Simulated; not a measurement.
A simulated pattern of a form of Ni2GeO4. Kinematic powder pattern with Cu Kα radiation (1.5418 Å), neutral-atom form factors and the Lorentz–polarisation factor, no thermal motion; peaks from 8° to 90° over 1 % of the strongest.

| 2θ (°) | d (Å) | I (%) |
| --- | --- | --- |
| 18.48 | 4.802 | 2.2 |
| 30.40 | 2.941 | 32 |
| 35.81 | 2.508 | 100 |
| 37.46 | 2.401 | 8.9 |
| 43.52 | 2.079 | 14 |
| 54.01 | 1.698 | 12 |
| 57.58 | 1.601 | 32 |
| 63.24 | 1.470 | 42 |
| 71.78 | 1.315 | 5.1 |
| 74.86 | 1.268 | 10 |
| 75.88 | 1.254 | 4.4 |
| 79.91 | 1.200 | 2.0 |
| 87.83 | 1.111 | 6.1 |

The cell is a computed one, relaxed with DFT PBE, scalar-relativistic, plane waves, PAW, from a structure search; it needn't be the ground state.

Question: Give the space group, the cell and the sites.

Answer: Space group Fd-3m (No. 227), cubic, a = 8.317 Å. Ni is surrounded by 6 O at 2.07 Å; Ge has 4 O at 1.81 Å; O is surrounded by 1 Ge at 1.81 Å and 3 Ni at 2.07 Å.

```cif
data_structure
_symmetry_space_group_name_H-M 'Fd-3m:1'
_symmetry_Int_Tables_number 227
_cell_length_a 8.3175
_cell_length_b 8.3175
_cell_length_c 8.3175
_cell_angle_alpha 90.000
_cell_angle_beta 90.000
_cell_angle_gamma 90.000
_cell_volume 575.41
loop_
_atom_site_label
_atom_site_type_symbol
_atom_site_symmetry_multiplicity
_atom_site_Wyckoff_symbol
_atom_site_fract_x
_atom_site_fract_y
_atom_site_fract_z
_atom_site_occupancy
Ni1 Ni 16 d 0.37500 0.87500 0.12500 1
Ge1 Ge 8 a 0.25000 0.25000 0.25000 1
O1 O 32 e 0.12415 0.12415 0.37585 1
```

This is the computed cell; others can give like lines.

Cost: one of the runs behind this, the PBE cell relaxation (14 atoms in its input), needed 3.3 min of wall time on one thread of Intel Xeon Platinum 8259CL (Skylake/Cascade Lake), with a peak memory of 0.75 GiB. Launch command: `dft run input.yaml --threads 1 --pin off --max-ram 2560MiB --backend cpu --events-out ev --progress --plain --runs-dir out`. The host was shared, and the program was a development build.
